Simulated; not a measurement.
Structure optimisation: chromium, omega (AlB2-type)

These are results of DFT, r2SCAN, plane waves (500 eV) with PAW, scalar-relativistic, not measurements. The PAW files were generated under PBE, with cores re-solved for the functional.

k-point mesh 9×9×13, Fermi-Dirac smearing 0.05 eV, starting moments 1.50 ×3 μB. Cell and atoms relax.

Starting structure:

```xyz
3
Lattice="4.0771 0.0000 0.0000 -2.0385 3.5308 0.0000 0.0000 0.0000 2.4992" Properties=species:S:1:pos:R:3 pbc="T T T"
Cr    0.0000    0.0000    0.0000
Cr    0.0000    2.3539    1.2496
Cr    2.0385    1.1769    1.2496
```

**Question.** The pressure at the start is 3.7 GPa. By how much does the volume change?

**Answer.** From 11.99 to 12.23 Å³ per atom, 1.9 %. The final cell has a = 4.124 Å, c = 2.490 Å (c/a = 0.604).

**Question.** How much energy does the relaxation gain?

**Answer.** 4.8 meV per atom.

**Question.** Which magnetic state does it end in?

**Answer.** ferromagnetic, net 1.20 μB per atom; moments 2.29, 0.49 ×2 μB.

Timing: the r2SCAN relaxation behind this (3 atoms in its input) took 4.5 min (wall time) on one thread of Intel Xeon Platinum 8259CL (Skylake/Cascade Lake). The host was shared with other jobs. The program was a development build.
